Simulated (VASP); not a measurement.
VASP 6.6.1 run: CsI

INCAR

```
NSW = 40
LREAL = .FALSE.
ISMEAR = -1
EDIFFG = -5E-3
ENCUT = 600
LASPH = .TRUE.
SIGMA = 0.02
LCHARG = .FALSE.
PREC = Accurate
IBRION = 2
LWAVE = .FALSE.
NELM = 79
ISIF = 5
NBANDS = 15
GGA = PE
EDIFF = 1E-7
```

KPOINTS

```
KPOINTS created by Atomic Simulation Environment
0
Gamma
6 6 6
0 0 0
```

POSCAR

```
Cs I
 1.0000000000000000
     0.0000000000000000    3.9180190000000001    3.9180190000000001
     3.9180190000000001    0.0000000000000000    3.9180190000000001
     3.9180190000000001    3.9180190000000001    0.0000000000000000
 Cs  I
   1   1
Cartesian
  0.0000000000000000  0.0000000000000000  0.0000000000000000
  3.9180190000000001  3.9180190000000001  3.9180190000000001
```

The recommended PBE PAW datasets give the neutral cell 16 valence electrons.

Command

```
mpirun -np 1 vasp_std
```

Q: Predict the outcome of this run.

A: It converged. Results: relaxed cell vector lengths 5.541, 5.541, 5.541 Å; relaxed cell volume 120.29 Å³.

OSZICAR

```
N       E                     dE             d eps       ncg     rms          rms(c)
DAV:   1     0.974217922761E+02    0.97422E+02   -0.63485E+03   480   0.954E+02
DAV:   2     0.419712325482E+01   -0.93225E+02   -0.84385E+02   686   0.143E+02
DAV:   3    -0.549114278661E+01   -0.96883E+01   -0.96428E+01   648   0.507E+01
DAV:   4    -0.564958870013E+01   -0.15845E+00   -0.15842E+00   573   0.793E+00
DAV:   5    -0.565162078043E+01   -0.20321E-02   -0.20317E-02   702   0.913E-01    0.160E+00
DAV:   6    -0.550697390320E+01    0.14465E+00   -0.15739E-01   557   0.159E+00    0.117E+00
DAV:   7    -0.549320170578E+01    0.13772E-01   -0.13069E-01   606   0.146E+00    0.684E-01
DAV:   8    -0.550615873558E+01   -0.12957E-01   -0.14597E-02   480   0.629E-01    0.867E-02
DAV:   9    -0.550696651707E+01   -0.80778E-03   -0.14497E-03   620   0.181E-01    0.673E-02
DAV:  10    -0.550724637381E+01   -0.27986E-03   -0.33272E-04   480   0.101E-01    0.440E-02
DAV:  11    -0.550724609455E+01    0.27926E-06   -0.51554E-05   571   0.321E-02    0.484E-03
DAV:  12    -0.550725430945E+01   -0.82149E-05   -0.12084E-05   480   0.213E-02    0.718E-03
DAV:  13    -0.550725445640E+01   -0.14695E-06   -0.52933E-07   620   0.372E-03    0.188E-03
DAV:  14    -0.550725456114E+01   -0.10474E-06   -0.16263E-07   479   0.234E-03    0.782E-04
DAV:  15    -0.550725461494E+01   -0.53795E-07   -0.26444E-08   443   0.869E-04
   1 F= -.55072546E+01 E0= -.55072546E+01  d E =-.550725E+01
```

On sound settings the PBE relaxation ends at 121.51 Å³.

Cost: the VASP run behind this (2 atoms in its input) needed 54 s of wall time on one MPI rank of Intel Xeon Platinum 8488C. The host was shared with other jobs, which can slow a run.
